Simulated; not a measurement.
Relaxing BaC₂

Theory: DFT PBE, scalar-relativistic, plane waves, PAW. Cutoff 420 eV, Γ-centred k mesh, Gaussian smearing, no spin polarisation in the final step.

The start is a random cell of BaC₂ with space group Pma2 (No. 28), drawn with lower limits on the distances.

```xyz
6
Lattice="4.4222 0.0000 0.0000 0.0000 6.5985 0.0000 0.0000 0.0000 5.9663" Properties=species:S:1:pos:R:3 pbc="T T T"
Ba    3.3166    1.6496    2.4107
Ba    1.1055    4.9489    2.4107
C     0.0000    2.3781    3.8785
C     2.2111    2.3781    3.8785
C     0.0000    4.2204    3.8785
C     2.2111    4.2204    3.8785
```

Cell and atoms relax at zero pressure; the relaxation can't lower the symmetry of the start. After a coarse first stage the cell is made exact in the group found at 0.06 Å.

Formation energies are uncorrected and refer to the elements' standard structures at the same level.

Question: Describe the relaxed structure.

Answer: It ends in Pmma (No. 51). Conventional cell: a = 4.901 Å, b = 4.021 Å, c = 7.915 Å. Ba is coordinated by 8 C at 2.94–2.98 Å; C is coordinated by 2 C at 1.35–1.41 Å.

```xyz
6
Lattice="4.9010 0.0000 0.0000 0.0000 4.0211 0.0000 0.0000 0.0000 7.9147" Properties=species:S:1:pos:R:3 pbc="T T T"
Ba    3.6758    0.0000    5.6099
Ba    1.2253    0.0000    2.3048
C     0.5497    2.0106    4.3957
C     1.9008    2.0106    4.3957
C     4.3513    2.0106    3.5190
C     3.0002    2.0106    3.5190
```

Question: What are its volume, energy, density and gap?

Answer: The volume per atom is 26.00 Å³, the density is 3.44 g/cm³ and the energy over the elements is 0.27 eV/atom. The gap on the 8×10×6 mesh is 0 eV (a metal).

The final run used a 8×10×6 mesh on its 6-atom cell and 0.10 eV smearing. The k mesh leaves about 4 meV/atom of noise in metals. Symmetry constrained the relaxation, so the result can be a saddle point.

Cost: 2 runs of about 3.8 core-minutes in all, on Intel Xeon 6975P-C (Granite Rapids) (shared hosts).